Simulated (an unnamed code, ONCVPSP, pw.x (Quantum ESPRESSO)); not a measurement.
# Equation-of-state test of one ONCV potential (Sc)

Sc, optimised norm-conserving Vanderbilt (ONCV), made with ONCVPSP 4.0.1 (PBE, scalar-relativistic). Core [Ne], reference 3s2 3p6 3d1 4s2. Waves: 3s+4s: rc 1.65 bohr, ncon 5, nbas 8, qcut 8.3 1/bohr, 2 projectors; 3p: rc 1.70 bohr, ncon 5, nbas 8, qcut 10.2 1/bohr, 2 projectors, debl 2.5 Ha; 3d: rc 1.55 bohr, ncon 3, nbas 8, qcut 10.6 1/bohr, 2 projectors, debl 2.5 Ha. Local part: polynomial inside 1.45 bohr (lpopt 5, dvloc0 4 Ha). Core correction: none.

Atomic tests: cutoffs needed: 36 Ha and 43 Ha (the cutoffs (Ha) at which the residual kinetic energy of the hardest occupied pseudo-wave falls to 1 and 0.1 mHa per electron); ghost test: no bound ghost flagged; GHOST(+) flags only above 600 eV; configuration tests: 1 of 4 tests not solved or not reliable.

Crystal test: sc Sc in pw.x 7.5, no spin, 11³ k-points, Fermi–Dirac smearing 0.01 Ry, cutoffs 100/400 Ry. The reference is all-electron LAPW (unnamed code) with the same functional, mesh and smearing; V0 and B0 come from Birch–Murnaghan fits to the pressures at five volumes. Errors are pseudo minus all-electron; Δ is the rms difference of the E(V) curves that follow from these fits, minima aligned, over ±6 % about the mean V0. Mesh and smearing are coarse, so the numbers serve the comparison and aren't converged zero-temperature values; the lattice is a test structure that the element need not adopt.

| V (Å³/atom) | P all-electron (GPa) | P pseudo (GPa) |
| --- | --- | --- |
| 25.005 | 1.97 | 1.97 |
| 25.663 | 0.95 | 0.95 |
| 26.321 | 0.02 | 0.02 |
| 26.979 | -0.81 | -0.81 |
| 27.637 | -1.57 | -1.57 |

All-electron: a0 = 2.975 Å (V0 = 26.34 Å³/atom), B0 = 35.1 GPa.

Pseudopotential: mean pressure error (GPa): +0.00; a0 (Å): 2.975; a0 error (%): +0.00; B0 error (%): +0.1; Δ (meV/atom): 0.0. Atomic configuration tests: 1 of 4 tests not solved or not reliable.

The 5 pw.x runs together took about 2 min on one core of a shared server CPU.
